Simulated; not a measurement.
An input:

```yaml
crystal:
  lattice:
    - [3.3751238401, 0.0, 0.0]
    - [-1.68756192, 2.9229429864, 0.0]
    - [0.0, 0.0, 11.0594230758]
  atoms:
    - { symbol: Cd, position: [0.0, 0.0, 0.0] }
    - { symbol: Cd, position: [0.0, 0.0, 0.5] }
    - { symbol: Cd, position: [0.3333333333, 0.6666666667, 0.25] }
    - { symbol: Cd, position: [0.6666666667, 0.3333333333, 0.75] }
hamiltonian:
  xc: rpbe
  pseudopotentials:
    kind: paw
    paw:
      Cd: "pseudopotentials/Cd.paw"
basis:
  ecutwfc: 420
  fft_grid_basis: typed
kpoints:
  mp_grid: { grid: [13, 13, 4], shift: [0, 0, 0] }
magnetization:
  spin_polarized: false
scf:
  occupations: { method: fermi_dirac, width: 0.1 }
  lower_state_search: "off"
output:
  stress: true
```

Output

```
Engine: dft, x86_64-unknown-linux-gnu
Pseudopotentials: kind: paw
Pseudopotential: Cd, paw, valence charge 20, recommended cutoff 420 eV (normal) 
Functional definition: RPBE
  parameter kappa = 0.804
  parameter beta = 0.06672455060314922
  exchange = rpbe_x(kappa = kappa, mu = beta*pi^2/3)
  correlation = pbe_c(beta = beta)
Crystal: 4 atoms, lattice volume = 109.104 Å³
Basis set: ecut = 420 eV, 2161 PW (Γ)
Bands: 46, of which v1, the nominal top of the filled ones, is band 40 counted from 1 (39 counted from 0)
Symmetry: 24 space group operations
Space group: P63/mmc (ITA 194), of the structure as read, at distance tolerance 4.8e-5 Å
k-points: 63 of 676
Non-local potential: Cd, projectors of the file, l = 0: 3, l = 1: 2, l = 2: 2, l = 3: 1
PAW form: soft (Blöchl's): semilocal exchange-correlation on the pseudo side does not see the compensation charge
PAW frozen core: Cd, regenerated for the run's functional, and the local potential with it (the file was generated under x = pbe(κ = 0.804, μ = 0.2195149727645171), c = pbe(β = 0.06672455060314922))
PAW one-centre angular grid: Cd, 590 points (default); XC on 64 Gauss nodes
Initial density: superposition of atomic densities (neutral atoms: chi_scale 0, normalization atom), corrected by the library's trained network
Initial wavefunctions: pseudopotential atomic-orbital guess
Functional: x = rpbe, c = pbe(β = 0.06672455060314922)
SCF iter   1: F=—  HF=-33050.638128 eV  |F-HF|=—  |Δ(HF+E_count)|=         —  Δρ=3.65e-3  dr2=1.15e-2  ethr=1.77e-3  ⟨swp⟩=6.1  Hψ=9792  notcnv=0  defer=10
SCF iter   2: F=—  HF=-33050.636144 eV  |F-HF|=—  |Δ(HF+E_count)|=   1.98e-3  Δρ=1.25e-3  dr2=1.32e-3  ethr=1.43e-5  ⟨swp⟩=2.1  Hψ=4699  notcnv=0  defer=13
SCF iter   3: F=—  HF=-33050.636150 eV  |F-HF|=—  |Δ(HF+E_count)|=   5.47e-6  Δρ=4.37e-4  dr2=1.25e-4  ethr=1.65e-6  ⟨swp⟩=2.0  Hψ=4402  notcnv=0  defer=13
SCF iter   4: F=—  HF=-33050.636267 eV  |F-HF|=—  |Δ(HF+E_count)|=   1.17e-4  Δρ=7.53e-5  dr2=1.02e-5  ethr=1.57e-7  ⟨swp⟩=2.0  Hψ=4408  notcnv=0  defer=13
SCF iter   5: F=—  HF=-33050.636289 eV  |F-HF|=—  |Δ(HF+E_count)|=   2.14e-5  Δρ=2.27e-5  dr2=8.14e-7  ethr=1.27e-8  ⟨swp⟩=2.0  Hψ=4308  notcnv=0  defer=13
SCF iter   6: F=-33050.636289 eV  HF=-33050.636289 eV  |F-HF|=5.49e-9  |Δ(HF+E_count)|=   2.17e-9  Δρ=6.13e-6  dr2=4.64e-8  ethr=1.25e-10  ⟨swp⟩=4.0  Hψ=9424  notcnv=0
SCF 1 converged in 6 iterations: F = -33050.636289 eV  dr2 = 4.64e-8
SCF converged after 6 iterations
Free energy (F): -33050.636289 eV
Harris-Foulkes:  -33050.636289 eV  (|F-HF|=5.49e-9)
Internal energy: -33050.577996 eV  (E = F + TS)
E sigma→0 (E₀):  -33050.607142 eV
Entropy (-TS):   -0.058292 eV (-14.573 meV/atom)
Fermi energy:    10.893743 eV
--- Per-component energies (eV) ---
  E_band       = -1847.334817
  E_kinetic    = 2015.239734
  E_local      = -13188.329588  (includes V_loc(G=0)·N_el)
  E_nonlocal   = 125.137786
  E_hartree    = 6120.514110
  E_xc         = -705.804416
  E_vxc        = -882.756322  (∫ρ·V_xc dr)
  E_paw        = -16363.934381  (= ΣΔE_a)
  E_vpaw       = -2157.656867  (= ΣTr[D̂ρ^β])
  E_aug_tail   = 0.000055  (compensation charges beyond the density's cutoff)
  E_ewald      = -11052.952577
  E_core_change = -0.448718  (= ΣΔE_core)
  E_smearing   = -0.058292  (= −TS)
  E_closure    = 0.000000  (closes the sum)
  Σ components = -33050.636289   (vs F -33050.636289, Δ=0.00e0)
--- Stress (GPa, compression-positive) ---
       -2.316653      -0.000000       0.000000
       -0.000000      -2.316653       0.000000
        0.000000       0.000000      -2.484053
  P = ⅓ Tr σ = -2.3725 GPa (-23.725 kbar)
```

Command:

```sh
dft run input.yaml --threads 2 --pin off --max-ram 5120MiB --backend cpu --events-out ev --progress --plain --runs-dir out
```

On 2 threads of Intel(R) Xeon(R) 6975P-C (Granite Rapids) (shared host) this took about 3.4 s of wall time and 6.3 s of CPU time.
